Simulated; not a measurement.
All numbers below come from DFT PBE, scalar-relativistic, plane waves, PAW. Settings: cutoff 420 eV, Γ-centred meshes spaced at most about 0.3 Å⁻¹, and about 0.25 Å⁻¹ or finer for metals (2π included), Gaussian smearing. No spin polarisation.

These are static total energies at zero pressure.

Two relaxed structures of LaB₆:

1.

```xyz
7
Lattice="4.1549 0.0000 0.0000 0.0000 4.1549 0.0000 0.0000 0.0000 4.1549" Properties=species:S:1:pos:R:3 pbc="T T T"
La    2.0774    2.0774    2.0774
B     2.9077    0.0000    0.0000
B     1.2472    0.0000    0.0000
B     0.0000    0.0000    2.9077
B     0.0000    0.0000    1.2472
B     0.0000    1.2472    0.0000
B     0.0000    2.9077    0.0000
```

2.

```xyz
7
Lattice="-2.5628 2.5628 2.5628 2.5628 -2.5628 2.5628 2.5628 2.5628 -2.5628" Properties=species:S:1:pos:R:3 pbc="T T T"
La    0.0000    0.0000    0.0000
B     2.5628    1.2814    0.0000
B     1.2814    2.5628    0.0000
B     1.2814    0.0000    2.5628
B     2.5628    0.0000    1.2814
B     0.0000    2.5628    1.2814
B     0.0000    1.2814    2.5628
```

Question: Which form is favoured at zero pressure, and by what margin per atom?

Answer: Cell 1 is lower, by 0.46 eV/atom. Cell 1 has space group Pm-3m (No. 221), 10.2 Å³/atom and no gap on its mesh; cell 2 has space group Im-3m (No. 229), 9.6 Å³/atom and no gap. Counting B atoms around La (those within 1.25 times the shortest such distance or 1.15 times the sum of covalent radii, 1.27 where that leaves under three), cell 1 and cell 2 both have La 24. Cell 1 and cell 2 both hold B–B bonds in all directions. The lower one is the more open, so pressure narrows the difference. Origin: cell 1, reached from a cell as deposited in COD, among other starts; cell 2, invented.

Cells relaxed within their symmetry can be saddle points.
